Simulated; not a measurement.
Computed with an electronic-structure code, DFT PBE, scalar-relativistic, plane waves, PAW. All cells share a 420 eV cutoff and Γ-centred k meshes spaced about 0.3 Å⁻¹ or finer (0.25 for metals, 2π included). No spin polarisation.

These are static total energies at zero pressure.

Two relaxed structures of SiMo3:

A.

```
Si Mo
1.0
     3.25310    0.00000    0.00000
     0.00000    3.25310    0.00000
     0.00000    0.00000    5.68486
Si Mo
1 3
Cartesian
  0.0000 0.0000 0.0000
  1.6265 1.6265 1.3365
  1.6265 1.6265 4.3484
  0.0000 0.0000 2.8424
```

B.

```
Si Mo
1.0
     5.42158    0.00000    0.00000
    -2.71079    4.69522    0.00000
     0.00000    0.00000    4.70665
Si Mo
2 6
Direct
  0.33333 0.66667 0.25000
  0.66667 0.33333 0.75000
  0.66571 0.83286 0.75000
  0.16714 0.33429 0.75000
  0.16714 0.83286 0.75000
  0.83286 0.66571 0.25000
  0.33429 0.16714 0.25000
  0.83286 0.16714 0.25000
```

Question: Which form is favoured at zero pressure, and by what margin per atom?

Answer: B is lower, by 23 meV/atom. A has space group P4/mmm (No. 123), 15.0 Å³/atom and no gap on its mesh; B has the Ni3Sn (D0_19) type, space group P6_3/mmc (No. 194), 15.0 Å³/atom and no gap. Counting Mo atoms around Si (those within 1.25 times the shortest such distance or 1.15 times the sum of covalent radii), A has Si 10 and B has Si 12. In A, around Si lie 8 Mo at 2.66 Å, 2 Mo at 2.84 Å and 4 Si at 3.25 Å; around Mo on a site of symmetry 4mm lie 4 Si at 2.66 Å, 5 Mo at 2.67–2.75 Å, 1 Mo at 3.01 Å and 4 Mo at 3.25 Å; Mo on a site of symmetry 4/mmm has 8 Mo at 2.75 Å, 2 Si at 2.84 Å and 4 Mo at 3.25 Å. In B, Si has 12 Mo at 2.71–2.82 Å; Mo is surrounded by 8 Mo at 2.70–2.83 Å and 4 Si at 2.71–2.82 Å. Both come from trial cells of a structure search, whose lowest cell (A15 type, Pm-3n, 14.8 Å³/atom) lies 231 meV/atom below the lower of the two. The part of the Crystallography Open Database at hand lists SiMo3 in space group No. 223, which no cell shown has.

The k mesh leaves some 4 meV/atom of noise in the energy of each metallic cell. Trial moments fell under 0.15 μB along the way in P4/mmm and P6_3/mmc; another start might hold them. Cells relaxed within their symmetry can be saddle points. Some types were kept out of the candidates beforehand, so the set may lack a known form.

Wall-clock times with 4 to 8 atoms in the input, where recorded: PBE single point (2 runs), 14 to 46 s each; PBE cell relaxation (3 runs), 53 to 86 s each. They ran on one thread of Intel Xeon at 2.7 GHz. Launch command: `dft run input.yaml --threads 1 --pin off --max-ram 2560MiB --backend cpu --events-out ev --progress --plain --runs-dir out`. Each time covers all that its run computed. The hosts were shared, and the program was a development build.
